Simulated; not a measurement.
# A defect in a wire: Ta wire along [111], 4 atoms a period, H placed on top of one Ta, part 3 of 4

Aim: how much does this defect scatter, and at which energies?

DFT PBE, plane waves, PAW; relaxation of a wire's period (the session's first sound run).

So far. Step 2 (Relaxation of atoms and period): The cell's length comes to 3.159 Å with spin left out. 2 contacts a cell pass between under 1.1 and over 1.27 times the sum of covalent radii, so the wire has rearranged from the shape that names it. Step 3 (Bands of the perfect wire): At the computed energy nearest the Fermi level there are 3 channels a spin, and the thermal average gives 3.21 G₀.

## (4) Relaxing the junction

This step: DFT PBE, plane waves, PAW; relaxation of a junction in a wire, ends held.

System of this step: Ta wire along [111], 4 atoms a period, H placed on top of one Ta. The cell holds 37 atoms: 36 Ta and 1 H. Its edges and angles: a = 11.495 Å, b = 9.511 Å, c = 28.435 Å, α = 90.0°, β = 90.0°, γ = 90.0°. Regions: held atoms, 24 atoms (24 Ta); free atoms, 13 atoms (12 Ta and 1 H). Vacuum lies along a and b. The structure's axis is c.

13 atoms at the defect are free to relax, while 24 stay where the perfect wire has them, so that the ends still repeat as a lead. The cutoff is set under the files' recommended one to save time.

File input.yaml:

```yaml
crystal:
  lattice:
    - [11.495, 0.0, 0.0]
    - [0.0, 9.511, 0.0]
    - [0.0, 0.0, 28.4347458894]
  atoms:
    - { symbol: Ta, position: [0.369471078, 0.499987838, 0.0] }
    - { symbol: Ta, position: [0.500008222, 0.342111337, 0.055553084] }
    - { symbol: Ta, position: [0.500008222, 0.657864339, 0.055558027] }
    - { symbol: Ta, position: [0.630545366, 0.499987838, 0.0] }
    - { symbol: Ta, position: [0.369471078, 0.499987838, 0.111111111] }
    - { symbol: Ta, position: [0.500008222, 0.342111337, 0.166664195] }
    - { symbol: Ta, position: [0.500008222, 0.657864339, 0.166669138] }
    - { symbol: Ta, position: [0.630545366, 0.499987838, 0.111111111] }
    - { symbol: Ta, position: [0.369471078, 0.499987838, 0.222222222] }
    - { symbol: Ta, position: [0.500008222, 0.342111337, 0.277775306] }
    - { symbol: Ta, position: [0.500008222, 0.657864339, 0.277780249] }
    - { symbol: Ta, position: [0.630545366, 0.499987838, 0.222222222] }
    - { symbol: Ta, position: [0.369471078, 0.499987838, 0.333333333] }
    - { symbol: Ta, position: [0.500008222, 0.342111337, 0.388886417] }
    - { symbol: Ta, position: [0.500008222, 0.657864339, 0.388891361] }
    - { symbol: Ta, position: [0.630545366, 0.499987838, 0.333333333] }
    - { symbol: Ta, position: [0.369471078, 0.499987838, 0.444444444] }
    - { symbol: Ta, position: [0.500008222, 0.342111337, 0.499997528] }
    - { symbol: Ta, position: [0.500008222, 0.657864339, 0.500002472] }
    - { symbol: Ta, position: [0.630545366, 0.499987838, 0.444444444] }
    - { symbol: Ta, position: [0.369471078, 0.499987838, 0.555555556] }
    - { symbol: Ta, position: [0.500008222, 0.342111337, 0.611108639] }
    - { symbol: Ta, position: [0.500008222, 0.657864339, 0.611113583] }
    - { symbol: Ta, position: [0.630545366, 0.499987838, 0.555555556] }
    - { symbol: Ta, position: [0.369471078, 0.499987838, 0.666666667] }
    - { symbol: Ta, position: [0.500008222, 0.342111337, 0.722219751] }
    - { symbol: Ta, position: [0.500008222, 0.657864339, 0.722224694] }
    - { symbol: Ta, position: [0.630545366, 0.499987838, 0.666666667] }
    - { symbol: Ta, position: [0.369471078, 0.499987838, 0.777777778] }
    - { symbol: Ta, position: [0.500008222, 0.342111337, 0.833330862] }
    - { symbol: Ta, position: [0.500008222, 0.657864339, 0.833335805] }
    - { symbol: Ta, position: [0.630545366, 0.499987838, 0.777777778] }
    - { symbol: Ta, position: [0.369471078, 0.499987838, 0.888888889] }
    - { symbol: Ta, position: [0.500008222, 0.342111337, 0.944441973] }
    - { symbol: Ta, position: [0.500008222, 0.657864339, 0.944446916] }
    - { symbol: Ta, position: [0.630545366, 0.499987838, 0.888888889] }
    - { symbol: H, position: [0.194612444, 0.499977425, 0.444444444], spin: 0.4 }
magnetization:
  spin_polarized: true
kpoints:
  mp_grid: { grid: [1, 1, 1] }
scf:
  occupations: { method: fermi_dirac, width: 0.1 }
hamiltonian:
  xc: pbe
relax:
  constraints:
    - { sites: [0, 1, 2, 3, 4, 5, 6, 7, 8, 9, 10, 11, 24, 25, 26, 27, 28, 29, 30, 31, 32, 33, 34, 35] }
  f_tol: 0.06
  max_steps: 35
basis:
  ecutwfc: "350 eV"
```

Started as:

```console
$ dft run input.yaml --threads 4 --pin off --max-ram 16384MiB --backend cpu --events-out ev --progress --plain --runs-dir out
```

Numbers of over 12 decimals in the logs are rounded to 6 here.

The log of the run:

```text
Warning: the atoms were moved onto the symmetric positions of the space group found under crystal.symmetry.tolerance 1.0e-5 (fractional; no operation is sought that the atoms, as they stand in a round, miss by more than twice it, and no atom is moved by as much as it), and the run uses the moved positions. Before a round's move an operation carried an atom to 1.41e-4 Å from where it should land, the largest such dist [...]
Warning: at least one further symmetry operation maps every atom of the structure, as the run holds it, onto an atom to within 2.03e-5 (fractional), and is not used: no operation is sought that the atoms, as the run holds them, miss by more than 2.00e-5, twice crystal.symmetry.tolerance (1.0e-5). The run uses 2 unitary operations. The run imposes no operation that its atoms and lattice do not hold. Figures that only  [...]
[...]
Warning: crystal.symmetry: narrowed to the stabiliser of the relax constraints — unitary ops 2 → 1; lowered at sites 9, 10, 21, 22 (the operations that carried what is held of a site onto what its image site leaves free; the constrained walk keeps no symmetry that its constraints do not admit)
[...]
Crystal: 37 atoms, lattice volume = 3108.741 Å³
Basis set: ecut = 350 eV, 46253 PW (Γ), exchange–correlation on 144×120×360 points (8 copies of the dense FFT grid, shifted against one another)
Bands: 282, of which v1, the nominal top of the filled ones, is band 235 counted from 1 (234 counted from 0)
Symmetry: 1 space group operations
k-points: 1
[...]
Starting moments: Σ|m| = 0.4 μB on 1 of 37 sites
[...]
SCF iter   1: F=—  HF=-357568.763617 eV  |F-HF|=—  |Δ(HF+E_count)|=         —  Δρ=2.09e-2 (↑2.06e-2 ↓2.09e-2)  dr2=2.56e2  dr2_m=4.29e-2  M=0.007 μB ∫|m|=0.144 μB  β_m=0.30  ethr=3.10e-3  ⟨swp⟩=9.0  Hψ=2412  notcnv=0
[...]
spin=Collinear: LDOS preconditioning applied to the charge; magnetization (m = ρ↑ − ρ↓) channel mixes plain (no charge-response kernel on spin).
SCF iter   2: F=—  HF=-357513.102411 eV  |F-HF|=—  |Δ(HF+E_count)|=    5.57e1  Δρ=1.07e-2 (↑1.04e-2 ↓1.07e-2)  dr2=3.26e1  dr2_m=2.75e-2  M=0.014 μB ∫|m|=0.109 μB  β_m=0.30  ethr=3.10e-3  ⟨swp⟩=8.0  Hψ=2352  notcnv=0
[...]
SCF iter   7: F=—  HF=-357507.204110 eV  |F-HF|=—  |Δ(HF+E_count)|=   1.84e-4  Δρ=3.46e-4 (↑3.33e-4 ↓3.46e-4)  dr2=3.43e-3  dr2_m=2.14e-3  M=0.001 μB ∫|m|=0.043 μB  β_m=0.30  ethr=9.23e-6  ⟨swp⟩=3.0  Hψ=946  notcnv=0
[...]
spin-set hold released at iteration 7 (site moments contracting): the magnetisation degrees of freedom join the quasi-Newton model from the next iteration; the mixer history was flushed
SCF iter   8: F=—  HF=-357507.206672 eV  |F-HF|=—  |Δ(HF+E_count)|=   2.56e-3  Δρ=2.65e-4 (↑2.52e-4 ↓2.65e-4)  dr2=1.65e-3  dr2_m=1.31e-3  M=-0.001 μB ∫|m|=0.036 μB  β_m=0.65  ethr=7.31e-7  ⟨swp⟩=2.0  Hψ=778  notcnv=0
[...]
SCF iter  12: F=-357507.211281 eV  HF=-357507.211281 eV  |F-HF|=4.65e-7  |Δ(HF+E_count)|=   3.98e-6  Δρ=2.10e-6 (↑1.68e-6 ↓2.10e-6)  dr2=7.65e-7  dr2_m=5.74e-8  M=-0.001 μB ∫|m|=0.003 μB  ethr=5.72e-10  ⟨swp⟩=3.5  Hψ=1217  notcnv=0
WARN: the starting moments were not kept: the SCF closed with an absolute magnetisation of 2.5e-3 μB, where they sum to 0.4 μB in size (1 site). That is at most 0.1 of that sum. Measured as dr2_m measures the in/out step, that magnetisation stands 6.4e-8 eV from none, at or under the dr2_threshold of 9.0e-5 eV: it is no larger than a step whose dr2_m would equal this threshold. The system may hold no moment; this SCF [...]
SCF 1 converged in 12 iterations: F = -357507.211281 eV  dr2 = 7.65e-7
[...]
relax step   1: F+E_penalty+E_count = -357507.21128063 eV  Δ(F+E_penalty+E_count) = +0.000e0 eV  max|allowed force component| = 1.738e0 eV/Å  Δτ_max = 0.0000 Å  (12 SCF iters, dr2 threshold 9.00e-5 eV, accepted)
[...]
Starting moments: Σ|m| = 0.4 μB on 1 of 37 sites; this step starts from the density that it was given
[...]
SCF iter   6: F=-357507.077147 eV  HF=-357507.077155 eV  |F-HF|=8.45e-6  |Δ(HF+E_count)|=   4.93e-5  Δρ=9.63e-6 (↑9.15e-6 ↓9.63e-6)  dr2=2.29e-5  dr2_m=3.73e-7  M=0.002 μB ∫|m|=0.004 μB  ethr=2.13e-8  ⟨swp⟩=3.0  Hψ=2439  notcnv=0
the starting moments were not kept: the SCF closed with an absolute magnetisation of 4.3e-3 μB, where they sum to 0.4 μB in size (1 site). That is at most 0.1 of that sum. Measured as dr2_m measures the in/out step, that magnetisation stands 2.9e-7 eV from none, at or under the dr2_threshold of 1.0e-4 eV: it is no larger than a step whose dr2_m would equal this threshold.
SCF 2 converged in 6 iterations: F = -357507.077147 eV  dr2 = 2.29e-5
relax step   2: F+E_penalty+E_count = -357507.07714678 eV  Δ(F+E_penalty+E_count) = +1.341e-1 eV  max|allowed force component| = 3.263e0 eV/Å  Δτ_max = 0.1902 Å  (6 SCF iters, dr2 threshold 1.00e-4 eV, rejected (line search))
SCF iter   1: F=—  HF=-357507.358224 eV  |F-HF|=—  |Δ(HF+E_count)|=         —  Δρ=1.32e-3 (↑1.08e-3 ↓1.32e-3)  dr2=5.82e-1  dr2_m=2.26e-3  M=-0.002 μB ∫|m|=0.030 μB  β_m=0.30  ethr=7.95e-4  ⟨swp⟩=6.0  Hψ=1064  notcnv=0
[...]
SCF iter  11: F=-357507.316967 eV  HF=-357507.316967 eV  |F-HF|=5.82e-11  |Δ(HF+E_count)|=   3.32e-9  Δρ=1.03e-7 (↑1.03e-7 ↓8.60e-8)  dr2=7.51e-10  dr2_m=1.97e-10  M=-0.000 μB ∫|m|=0.000 μB  ethr=1.00e-12  ⟨swp⟩=1.0  Hψ=1846  notcnv=0
[...]
SCF 3 converged in 11 iterations: F = -357507.316967 eV  dr2 = 7.51e-10
relax step   3: F+E_penalty+E_count = -357507.31696743 eV  Δ(F+E_penalty+E_count) = -1.057e-1 eV  max|allowed force component| = 1.493e-1 eV/Å  Δτ_max = 0.0904 Å  (11 SCF iters, accepted)
[... from here on, the SCF cycles and remarks between the steps are left out ...]
relax step   4: F+E_penalty+E_count = -357507.28157833 eV  Δ(F+E_penalty+E_count) = +3.539e-2 eV  max|allowed force component| = 4.059e-1 eV/Å  Δτ_max = 0.0685 Å  (9 SCF iters, rejected (line search))
relax step   5: F+E_penalty+E_count = -357507.32210970 eV  Δ(F+E_penalty+E_count) = -5.142e-3 eV  max|allowed force component| = 3.887e-2 eV/Å  Δτ_max = 0.0342 Å  (9 SCF iters, accepted)
relax step   6: F+E_penalty+E_count = -357507.32514838 eV  Δ(F+E_penalty+E_count) = -3.039e-3 eV  max|allowed force component| = 3.381e-2 eV/Å  Δτ_max = 0.0494 Å  (8 SCF iters, accepted)
[...]
relax step  10: F+E_penalty+E_count = -357507.41867594 eV  Δ(F+E_penalty+E_count) = -5.178e-2 eV  max|allowed force component| = 2.550e-1 eV/Å  Δτ_max = 0.1954 Å  (7 SCF iters, dr2 threshold 2.95e-5 eV, accepted)
relax step  11: F+E_penalty+E_count = -357507.49693971 eV  Δ(F+E_penalty+E_count) = -7.826e-2 eV  max|allowed force component| = 3.620e-1 eV/Å  Δτ_max = 0.1956 Å  (7 SCF iters, dr2 threshold 6.50e-5 eV, accepted)
relax step  12: F+E_penalty+E_count = -357507.60448247 eV  Δ(F+E_penalty+E_count) = -1.075e-1 eV  max|allowed force component| = 4.708e-1 eV/Å  Δτ_max = 0.1957 Å  (6 SCF iters, dr2 threshold 1.00e-4 eV, accepted)
relax step  13: F+E_penalty+E_count = -357507.73920043 eV  Δ(F+E_penalty+E_count) = -1.347e-1 eV  max|allowed force component| = 5.392e-1 eV/Å  Δτ_max = 0.1955 Å  (6 SCF iters, dr2 threshold 1.00e-4 eV, accepted)
relax step  14: F+E_penalty+E_count = -357507.87924559 eV  Δ(F+E_penalty+E_count) = -1.400e-1 eV  max|allowed force component| = 4.598e-1 eV/Å  Δτ_max = 0.1952 Å  (6 SCF iters, dr2 threshold 1.00e-4 eV, accepted)
relax step  15: F+E_penalty+E_count = -357507.96290399 eV  Δ(F+E_penalty+E_count) = -8.366e-2 eV  max|allowed force component| = 2.272e-1 eV/Å  Δτ_max = 0.1975 Å  (6 SCF iters, dr2 threshold 1.00e-4 eV, accepted)
relax step  16: F+E_penalty+E_count = -357507.97567291 eV  Δ(F+E_penalty+E_count) = -1.277e-2 eV  max|allowed force component| = 1.853e-1 eV/Å  Δτ_max = 0.1349 Å  (7 SCF iters, dr2 threshold 1.26e-5 eV, accepted)
relax step  17: F+E_penalty+E_count = -357507.98503370 eV  Δ(F+E_penalty+E_count) = -9.361e-3 eV  max|allowed force component| = 3.578e-2 eV/Å  Δτ_max = 0.0482 Å  (6 SCF iters, dr2 threshold 8.39e-6 eV, accepted)
[...]
SCF iter   4: F=-357507.985036 eV  HF=-357507.985036 eV  |F-HF|=5.18e-9  |Δ(HF+E_count)|=   1.87e-7  Δρ=2.04e-7 (↑1.97e-7 ↓2.04e-7)  dr2=1.35e-8  dr2_m=1.57e-10  M=-0.000 μB ∫|m|=0.000 μB  ethr=2.13e-11  ⟨swp⟩=5.0  Hψ=1727  notcnv=0
[...]
SCF 18 converged in 4 iterations: F = -357507.985036 eV  dr2 = 1.35e-8
relax step  18: F+E_penalty+E_count = -357507.98503555 eV  Δ(F+E_penalty+E_count) = -1.850e-6 eV  max|allowed force component| = 3.543e-2 eV/Å  Δτ_max = 0.0000 Å  (4 SCF iters, accepted)
SCF converged after 4 iterations
Magnetization: -0.0000 μB (234.5000 up, 234.5000 down)
Absolute magnetization: 0.0001 μB (∫|ρ↑−ρ↓|, with the PAW one-centre terms)
[...]
Per-site moments (μB) at R_I (Å): [(-2.148570427181706e-7, 1.091508), (4.4374560210030503e-7, 1.091508), (4.6606999694483595e-7, 1.091508), (-3.168611913724682e-8, 1.091508), (4.2222866138399657e-7, 1.091508), (4.0697848054860524e-7, 1.091508), (4.3250419134452874e-7, 1.091508), (-9.515110160595477e-8, 1.091508), (-7.02810864129251e-8, 1.091508), (6.587803422450853e-7, 1.091384), (6.963075259747492e-7, 1.091383), (-1 [...]
Free energy (F): -357507.985036 eV
[...]
Internal energy: -357506.724101 eV  (E = F + TS)
E sigma→0 (E₀):  -357507.354568 eV
Entropy (-TS):   -1.260934 eV (-34.079 meV/atom)
Fermi energy:    1.389525 eV
[...]
--- Forces (eV/Å), atoms counted from 1 ---
  atom   1  Ta    -0.04676772    -0.00000084     0.00258683
  atom   2  Ta    -0.00427046    -0.03170602     0.01293568
  atom   3  Ta    -0.00427054     0.03170694     0.01293529
  atom   4  Ta     0.00141109    -0.00000069    -0.00162989
  atom   5  Ta    -0.01796741     0.00000105    -0.05369250
  atom   6  Ta    -0.01547137    -0.03611029     0.00428479
  atom   7  Ta    -0.01547147     0.03610983     0.00428367
  atom   8  Ta     0.04600051     0.00000018     0.02032278
  atom   9  Ta     0.02014443     0.00000039     0.10001495
  atom  10  Ta    -0.02984546    -0.01868062    -0.01543376
  atom  11  Ta    -0.02985687     0.01867399    -0.01542306
  atom  12  Ta     0.04594555    -0.00000027    -0.06938982
  atom  13  Ta    -0.00386868     0.00000355    -0.00922288
  atom  14  Ta    -0.00050433     0.00987511     0.01876268
  atom  15  Ta    -0.00049001    -0.00987116     0.01875869
  atom  16  Ta    -0.01146608    -0.00000818    -0.00237758
  atom  17  Ta     0.01844978    -0.00001290     0.00484318
  atom  18  Ta    -0.03426887     0.01233357     0.00798969
  atom  19  Ta    -0.03418443    -0.01230764     0.00799794
  atom  20  Ta     0.00492695     0.00001875     0.00046365
  atom  21  Ta     0.03543359    -0.00000080    -0.02517537
  atom  22  Ta    -0.00285497    -0.01211556    -0.02256938
  atom  23  Ta    -0.00282937     0.01211833    -0.02256465
  atom  24  Ta     0.01388883     0.00001311    -0.00103813
  atom  25  Ta    -0.02829856    -0.00001038    -0.22360797
  atom  26  Ta     0.02400600    -0.03972868     0.03799417
  atom  27  Ta     0.02400361     0.03972566     0.03798353
  atom  28  Ta     0.06112524     0.00000493     0.19073056
  atom  29  Ta    -0.01509077     0.00000072    -0.02083454
  atom  30  Ta    -0.02482909    -0.03392169    -0.00193032
  atom  31  Ta    -0.02482944     0.03392125    -0.00192924
  atom  32  Ta     0.01749157    -0.00000080    -0.00338899
  atom  33  Ta    -0.01623766     0.00000156     0.04560838
  atom  34  Ta     0.00600521    -0.03198340    -0.01273282
  atom  35  Ta     0.00600505     0.03198385    -0.01273268
  atom  36  Ta     0.04755302     0.00000049    -0.01368257
  atom  37  H     -0.00862638    -0.00003077     0.00086320
  max |Σ_I F_I| component: 9.05e-5 eV/Å
--- Relaxed structure (18 steps of the walk, 16 accepted, 0 SCFs on fresh bases) ---
  F+E_penalty+E_count = -357507.98503555 eV   max|allowed force component| = 3.543e-2 eV/Å
  atoms:
    - { symbol: Ta, position: [0.369471078, 0.499988, -6.756755262275798e-11] }
    - { symbol: Ta, position: [0.500008222, 0.342111, 0.055556] }
    - { symbol: Ta, position: [0.500008222, 0.657864, 0.055556] }
    - { symbol: Ta, position: [0.630545366, 0.499988, -6.756755262275798e-11] }
    - { symbol: Ta, position: [0.369471078, 0.499988, 0.111111] }
    - { symbol: Ta, position: [0.500008222, 0.342111, 0.166667] }
    - { symbol: Ta, position: [0.500008222, 0.657864, 0.166667] }
    - { symbol: Ta, position: [0.630545366, 0.499988, 0.111111] }
    - { symbol: Ta, position: [0.369471078, 0.499988, 0.222222] }
    - { symbol: Ta, position: [0.500008222, 0.342111, 0.277778] }
    - { symbol: Ta, position: [0.500008222, 0.657864, 0.277778] }
    - { symbol: Ta, position: [0.630545366, 0.499988, 0.222222] }
    - { symbol: Ta, position: [0.372866, 0.499988, 0.335050] }
    - { symbol: Ta, position: [0.505178, 0.341729, 0.388571] }
    - { symbol: Ta, position: [0.505178, 0.658246, 0.388571] }
    - { symbol: Ta, position: [0.634181, 0.499988, 0.331881] }
    - { symbol: Ta, position: [0.376129, 0.499988, 0.447896] }
    - { symbol: Ta, position: [0.518384, 0.341200, 0.500037] }
    - { symbol: Ta, position: [0.518384, 0.658775, 0.500037] }
    - { symbol: Ta, position: [0.638109, 0.499987, 0.442553] }
    - { symbol: Ta, position: [0.373295, 0.499988, 0.551412] }
    - { symbol: Ta, position: [0.498484, 0.341808, 0.611418] }
    - { symbol: Ta, position: [0.498484, 0.658167, 0.611418] }
    - { symbol: Ta, position: [0.634908, 0.499987, 0.558221] }
    - { symbol: Ta, position: [0.369471078, 0.499988, 0.666667] }
    - { symbol: Ta, position: [0.500008222, 0.342111, 0.722222] }
    - { symbol: Ta, position: [0.500008222, 0.657864, 0.722222] }
    - { symbol: Ta, position: [0.630545366, 0.499988, 0.666667] }
    - { symbol: Ta, position: [0.369471078, 0.499988, 0.777778] }
    - { symbol: Ta, position: [0.500008222, 0.342111, 0.833333] }
    - { symbol: Ta, position: [0.500008222, 0.657864, 0.833333] }
    - { symbol: Ta, position: [0.630545366, 0.499988, 0.777778] }
    - { symbol: Ta, position: [0.369471078, 0.499988, 0.888889] }
    - { symbol: Ta, position: [0.500008222, 0.342111, 0.944444] }
    - { symbol: Ta, position: [0.500008222, 0.657864, 0.944444] }
    - { symbol: Ta, position: [0.630545366, 0.499988, 0.888889] }
    - { symbol: H, position: [0.257584, 0.499992, 0.499042] }
```

Run time: 9.4 min. Hardware: 4 threads of Arm Neoverse V1, shared host; peak memory 3.5 GiB; 37 min of CPU time.

Step by step:

```csv
step,energy less that of the first step (eV),largest force component (eV/Å)
1,0.0000,1.7382
2,0.1341,3.2625
3,-0.1057,0.1493
4,-0.0703,0.4059
5,-0.1108,0.0389
6,-0.1139,0.0338
7,-0.1184,0.0634
8,-0.1290,0.1068
9,-0.1556,0.1718
10,-0.2074,0.2550
11,-0.2857,0.3620
12,-0.3932,0.4708
13,-0.5279,0.5392
14,-0.6680,0.4598
15,-0.7516,0.2272
16,-0.7644,0.1853
17,-0.7738,0.0358
18,-0.7738,0.0354
```

Relaxation steps 2, 4 were tried and not accepted.

The atoms that moved most (Å):

```csv
atom,dx,dy,dz,length
H37,0.724,0.000,1.552,1.713
Ta18,0.211,-0.009,0.001,0.211
Ta19,0.211,0.009,0.001,0.211
Ta21,0.044,0.000,-0.118,0.126
Ta17,0.077,0.000,0.098,0.124
Ta20,0.087,0.000,-0.054,0.102
Ta24,0.050,0.000,0.076,0.091
Ta13,0.039,0.000,0.049,0.063
```

This step gave:

- energy at zero smearing: -357507.3546 eV

The largest force component on a free atom ends at 0.035 eV/Å, under the limit of 0.06. H ends nearest to Ta at 1.99 Å and Ta at 2.00 Å.

[end of part 3 of 4]

[Logs are printed without paths, hosts, clocks, repeated set-up lines and the standing remarks that a program may print on its own settings, such as how far it seeks lower states.]

[Hosts, paths, dates, database ids (printed as entryN), source tags and the programs' standing remarks are cut or masked in the printed files.]
